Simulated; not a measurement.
SiS₂, CdI2 type, relaxed with r2SCAN+rVV10. Space group P-3m1 (No. 164), trigonal; a = 3.281 Å, c = 5.893 Å in the conventional setting, 18.31 Å³ an atom. Si is surrounded by 6 S at 2.31 Å; S is surrounded by 3 Si at 2.31 Å.

The axes x, y and z are those of this cell:
```
CELL_PARAMETERS angstrom
3.28114 0.00000 0.00000
-1.64057 2.84155 0.00000
0.00000 0.00000 5.89254
ATOMIC_POSITIONS crystal
Si 0.00000 0.00000 0.00000
S 0.33333 0.66667 0.22289
S 0.66667 0.33333 0.77711
```

Unstrained: The PBE gap is indirect, 1.371 eV (k = (0, 0.146, -0.073) to k = (0, 0.484, 0.206)), below the direct gap of 1.962 eV at M. r2SCAN gives an indirect gap of 1.728 eV, from k = (0, 0.146, -0.073) to k = (0, 0.484, 0.206); the least direct gap is 2.336 eV at M. With HSE06 the valence top lies at k = (0, 0.146, -0.073) and the conduction bottom at k = (0, 0.484, 0.206), 2.225 eV higher; the smallest vertical gap, at M, is 2.855 eV. Meshes: PBE 12×12×4, r2SCAN 12×12×4, HSE06 6×6×4. Strains are changes of length per length, and xy shears are angles. After each strain the atoms were relaxed again with r2SCAN+rVV10 within the symmetry that the strain leaves, so tilts or polar shifts that break it weren't tested; points keep the names that they have in the unstrained zone. The calculation is spin-unpolarised, and the structure need not be a phase that has been made.

Problem. Apply xy shear, engineering strain (angle) +0.38 %. How far does the gap move, against the unstrained cell?

Solution. PBE: the gap goes from 1.371 to 1.336 eV (-0.035 eV); the edges go from (0, 0.146, -0.073) → (0, 0.484, 0.206) to (0.146, 0, 0.073) → (0.484, -0.484, 0.198). r2SCAN: the gap goes from 1.728 to 1.692 eV (-0.036 eV); the edges go from (0, 0.146, -0.073) → (0, 0.484, 0.206) to (0.146, 0, 0.073) → (0.484, -0.484, 0.198). HSE06: the gap goes from 2.225 to 2.188 eV (-0.037 eV); the edges go from (0, 0.146, -0.073) → (0, 0.484, 0.206) to (0.146, 0, 0.073) → (0.484, -0.484, 0.198).

Problem. Apply isotropic +2.87 % on every length. How far does the gap move, against the unstrained cell?

Solution. PBE: the gap goes from 1.371 to 1.333 eV (-0.038 eV); the edges go from (0, 0.146, -0.073) → (0, 0.484, 0.206) to Γ–K (0.09) → M. r2SCAN: the gap goes from 1.728 to 1.667 eV (-0.061 eV); the edges go from (0, 0.146, -0.073) → (0, 0.484, 0.206) to Γ–K (0.09) → M. HSE06: the gap goes from 2.225 to 2.282 eV (+0.057 eV); the edges go from (0, 0.146, -0.073) → (0, 0.484, 0.206) to Γ–K (0.09) → M.

Problem. Apply uniaxial -3.39 % along x, other directions held. How far does the gap move, against the unstrained cell?

Solution. PBE: the gap goes from 1.371 to 1.060 eV (-0.311 eV); the edges go from (0, 0.146, -0.073) → (0, 0.484, 0.206) to (0, 0.143, -0.076) → (-0.486, 0.001, 0.204). r2SCAN: the gap goes from 1.728 to 1.410 eV (-0.318 eV); the edges go from (0, 0.146, -0.073) → (0, 0.484, 0.206) to (0, 0.143, -0.076) → (-0.486, 0.001, 0.204). HSE06: the gap goes from 2.225 to 1.905 eV (-0.320 eV); the edges go from (0, 0.146, -0.073) → (0, 0.484, 0.206) to (0, 0.143, -0.076) → (-0.486, 0.001, 0.204).

Where an edge lies off the special points, it is a point of the mesh or the k point where a search put PBE's edge or least direct gap, reused for the other functionals, whose own edges may lie a little apart.

Coordinates of k points refer to the reciprocal vectors of the primitive cell of the runs.

The meshes of the hybrids are coarse, so their gaps aren't converged to the digits shown.

Wall time of the runs with 3 atoms in the input: PBE single point (4 runs), 0.91 to 2.8 s each; r2SCAN single point (4 runs), 2.3 to 6.8 s each; HSE06 single point (4 runs), 21 to 31 s each. They ran on 4 threads of Arm Neoverse V2. Launch command of the longest: `dft run input.yaml --threads 4 --pin off --max-ram 3686MiB --backend cpu --events-out ev --progress --plain --runs-dir out`. This isn't a like-for-like benchmark. The hosts were shared, so the times are rough. The program was a development build.
